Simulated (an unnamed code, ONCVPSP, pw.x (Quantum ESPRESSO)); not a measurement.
## pw.x on diamond Si: one setting changed

Potential: optimised norm-conserving Vanderbilt (ONCV), ONCVPSP 4.0.1.1 (patched build), PBE; core [Ne], reference 3s1 3p3; waves: 3s: rc 1.88 bohr, ncon 4, nbas 8, qcut 4.5 1/bohr, 2 projectors, debl 0.7 Ha; 3p: rc 2.76 bohr, ncon 4, nbas 7, qcut 3.9 1/bohr, 3 projectors, debl 3 Ha; d scattering state at 0.17 Ha: rc 2.38 bohr, ncon 5, nbas 8, qcut 4.4 1/bohr, 2 projectors, debl 2.4 Ha; local part: polynomial inside 1.82 bohr (lpopt 5, dvloc0 1 Ha); core correction: Teter function, fcfact 3.75, rcfact 1.2.

The reference run (k-mesh 8³, cutoffs 50/200 Ry, Fermi–Dirac 0.01 Ry, mixing_beta 0.4, conv_thr 1e-9, no spin) gives 0.22 GPa at 20.463 Å³/atom, where all-electron LAPW gives -0.05 GPa. This run, with its own iteration cap, changes electron_maxstep to 6, a wrong or extreme entry chosen on purpose.

```
&control
  calculation='scf', prefix='x', pseudo_dir='./', outdir='./tmp', tstress=.true., disk_io='none'
/
&system
  ibrav=0, nat=2, ntyp=1, ecutwfc=50, ecutrho=200, nbnd=11,
  occupations='smearing', smearing='fd', degauss=0.01
/
&electrons
  conv_thr=1e-09, mixing_beta=0.4, electron_maxstep=6
/
ATOMIC_SPECIES
Si 1.0 Si.UPF
CELL_PARAMETERS angstrom
  0.00000000 2.73520428 2.73520428
  2.73520428 0.00000000 2.73520428
  2.73520428 2.73520428 0.00000000
ATOMIC_POSITIONS crystal
Si 0.0000 0.0000 0.0000
Si 0.2500 0.2500 0.2500
K_POINTS automatic
8 8 8 0 0 0
```

```bash
pw.x < Si.scf.in > Si.scf.out
```

**Question.** How does the run end?

**Answer.** It does not reach self-consistency within its iteration cap.

```
Message from routine setup:
     using ibrav=0 with symmetry is DISCOURAGED, use correct ibrav instead
     lattice parameter (alat)  =       7.3098  a.u.
     unit-cell volume          =     276.1823 (a.u.)^3
     number of electrons       =         8.00
     number of Kohn-Sham states=           11
     kinetic-energy cutoff     =      50.0000  Ry
     charge density cutoff     =     200.0000  Ry
     scf convergence threshold =      1.0E-09
     Exchange-correlation= PBE
     number of k points=    29  Fermi-Dirac smearing, width (Ry)=  0.0100
     iteration #  1     ecut=    50.00 Ry     beta= 0.40
     total energy              =     -16.51926998 Ry
     estimated scf accuracy    <       0.10366205 Ry
     iteration #  2     ecut=    50.00 Ry     beta= 0.40
     total energy              =     -16.51288680 Ry
     estimated scf accuracy    <       0.02558967 Ry
     iteration #  3     ecut=    50.00 Ry     beta= 0.40
     total energy              =     -16.51490899 Ry
     estimated scf accuracy    <       0.00020207 Ry
     iteration #  4     ecut=    50.00 Ry     beta= 0.40
     c_bands:  1 eigenvalues not converged
     c_bands:  1 eigenvalues not converged
     c_bands:  1 eigenvalues not converged
     total energy              =     -16.51494298 Ry
     estimated scf accuracy    <       0.00001031 Ry
     iteration #  5     ecut=    50.00 Ry     beta= 0.40
     total energy              =     -16.51494397 Ry
     estimated scf accuracy    <       0.00000031 Ry
     iteration #  6     ecut=    50.00 Ry     beta= 0.40
     total energy              =     -16.51494401 Ry
     estimated scf accuracy    <       0.00000004 Ry
     convergence NOT achieved after   6 iterations: stopping
     Message from routine punch:
     Nothing written, as per user request (disk_io='none')
```

The run took about 12 s on one core of a shared host (Neoverse-N1, 64 threads, 124 GiB, load 55).

The version of Quantum ESPRESSO was 7.5.
